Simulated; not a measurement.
Level of theory: DFT PBE, scalar-relativistic, plane waves, PAW. All cells share a 420 eV cutoff and Γ-centred k meshes spaced at most about 0.3 Å⁻¹ (about 0.25 or finer for metals, 2π included). No spin polarisation.

Each guess is relaxed in cell and atoms at zero pressure, on a coarse mesh first where it starts far from rest and then on a converged one. The steps can't lower the symmetry of the start, but it can rise. Energies are static (0 K, no zero-point motion).

Two unrelaxed guesses for Al4Ni3Pd:

A. (collinear spin from parallel moments)

```cif
data_structure
_symmetry_space_group_name_H-M 'Im-3m'
_symmetry_Int_Tables_number 229
_cell_length_a 5.9902
_cell_length_b 5.9902
_cell_length_c 5.9902
_cell_angle_alpha 90.000
_cell_angle_beta 90.000
_cell_angle_gamma 90.000
_cell_volume 214.94
loop_
_atom_site_label
_atom_site_type_symbol
_atom_site_symmetry_multiplicity
_atom_site_Wyckoff_symbol
_atom_site_fract_x
_atom_site_fract_y
_atom_site_fract_z
_atom_site_occupancy
Al1 Al 8 c 0.75000 0.25000 0.25000 1
Ni1 Ni 6 b 0.50000 0.00000 0.00000 1
Pd1 Pd 2 a 0.00000 0.00000 0.00000 1
```

B. (collinear spin from parallel moments)

```cif
data_structure
_symmetry_space_group_name_H-M 'P4/mmm'
_symmetry_Int_Tables_number 123
_cell_length_a 2.9951
_cell_length_b 2.9951
_cell_length_c 11.9804
_cell_angle_alpha 90.000
_cell_angle_beta 90.000
_cell_angle_gamma 90.000
_cell_volume 107.47
loop_
_atom_site_label
_atom_site_type_symbol
_atom_site_symmetry_multiplicity
_atom_site_Wyckoff_symbol
_atom_site_fract_x
_atom_site_fract_y
_atom_site_fract_z
_atom_site_occupancy
Al1 Al 2 g 0.00000 0.00000 0.87500 1
Al2 Al 2 g 0.00000 0.00000 0.37500 1
Ni1 Ni 2 h 0.50000 0.50000 0.25000 1
Ni2 Ni 1 d 0.50000 0.50000 0.50000 1
Pd1 Pd 1 c 0.50000 0.50000 0.00000 1
```

Question: Where do they end, and which end is lower?

Answer: B ends lower, by 25 meV/atom. A: Im-3m at 13.4 Å³/atom → Im-3m at 12.8 Å³/atom; B: P4/mmm at 13.4 Å³/atom → P4/mmm at 12.7 Å³/atom. Counting all near atoms (those within 1.25 times the shortest distance at each site; a plus sign parts nearer from farther groups; a slash parts the counts of unlike sites), the end of A has Al 8+6, Ni 8+6, Pd 8+6 and the end of B has Al 13/8+6, Ni 8+6, Pd 8+6. End of A. Conventional cell: a = 5.894 Å. Al is surrounded by 2 Pd at 2.55 Å, 6 Ni at 2.55 Å and 6 Al at 2.95 Å; Ni has 8 Al at 2.55 Å, 2 Pd at 2.95 Å and 4 Ni at 2.95 Å; Pd is surrounded by 8 Al at 2.55 Å and 6 Ni at 2.95 Å. End of B. Conventional cell: a = 2.926 Å, c = 11.897 Å. Al on its first site is surrounded by 4 Ni at 2.51 Å, 4 Pd at 2.66 Å and 5 Al at 2.85–2.93 Å; Ni on a site of symmetry 4mm has 8 Al at 2.51 Å, 5 Ni at 2.85–2.93 Å and 1 Pd at 3.10 Å; Pd is surrounded by 8 Al at 2.66 Å, 4 Pd at 2.93 Å and 2 Ni at 3.10 Å; 2 more sites not described.

Ends held by symmetry can be saddle points. The k mesh leaves some 4 meV/atom of noise in the energy of each metallic cell.
